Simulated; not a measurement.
Method: DFT PBE, scalar-relativistic, plane waves, PAW. Settings: cutoff 420 eV, Γ-centred meshes spaced at most about 0.3 Å⁻¹, and about 0.25 Å⁻¹ or finer for metals (2π included), Gaussian smearing. No spin polarisation.

Each guess is relaxed in cell and atoms at zero pressure, on a coarse mesh first where it starts far from rest and then on a converged one. The steps can't lower the symmetry of the start, but it can rise. Energies are static (0 K, no zero-point motion).

Two unrelaxed guesses for MgCdTe3:

A.

```cif
data_structure
_symmetry_space_group_name_H-M 'R-3m:H'
_symmetry_Int_Tables_number 166
_cell_length_a 6.9392
_cell_length_b 6.9392
_cell_length_c 11.4377
_cell_angle_alpha 90.000
_cell_angle_beta 90.000
_cell_angle_gamma 120.000
_cell_volume 476.97
loop_
_atom_site_label
_atom_site_type_symbol
_atom_site_symmetry_multiplicity
_atom_site_Wyckoff_symbol
_atom_site_fract_x
_atom_site_fract_y
_atom_site_fract_z
_atom_site_occupancy
Mg1 Mg 3 a 0.00000 0.00000 0.00000 1
Cd1 Cd 3 b 0.33333 0.66667 0.16667 1
Te1 Te 9 e 0.16667 0.33333 0.33333 1
```

B.

```cif
data_structure
_symmetry_space_group_name_H-M 'R32:H'
_symmetry_Int_Tables_number 155
_cell_length_a 7.3852
_cell_length_b 7.3852
_cell_length_c 8.8073
_cell_angle_alpha 90.000
_cell_angle_beta 90.000
_cell_angle_gamma 120.000
_cell_volume 416.00
loop_
_atom_site_label
_atom_site_type_symbol
_atom_site_symmetry_multiplicity
_atom_site_Wyckoff_symbol
_atom_site_fract_x
_atom_site_fract_y
_atom_site_fract_z
_atom_site_occupancy
Mg1 Mg 3 b 0.00000 0.00000 0.50000 1
Cd1 Cd 3 a 0.00000 0.00000 0.00000 1
Te1 Te 9 e 0.57803 0.57803 0.50000 1
```

Question: Where do they end, and which end is lower?

Answer: B ends lower, by 0.31 eV/atom. A: R-3m at 31.8 Å³/atom → R-3m at 35.9 Å³/atom; B: R32 at 27.7 Å³/atom → R32 at 35.4 Å³/atom. Counting Te atoms around Cd and Mg (those within 1.25 times the shortest such distance or 1.15 times the sum of covalent radii, 1.27 where that leaves under three; the shortest distance is added where it exceeds 1.18 times the sum of covalent radii), the end of A has Mg 6 from 3.3 Å, Cd 6 and the end of B has Mg 3, Cd 6. End of A. Conventional cell: a = 6.655 Å, c = 14.037 Å. Mg is surrounded by 6 Te at 3.33 Å; around Cd lie 6 Te at 3.03 Å; around Te lie 2 Cd at 3.03 Å, 2 Mg at 3.33 Å and 4 Te at 3.33 Å. End of B. Conventional cell: a = 7.928 Å, c = 9.742 Å. Around Mg lie 3 Te at 2.76 Å; around Cd lie 6 Te at 3.05 Å; Te has 1 Mg at 2.76 Å, 2 Cd at 3.05 Å and 2 Te at 3.25 Å.

Ends held by symmetry can be saddle points. These runs have no spin–orbit coupling, which can matter for Te.
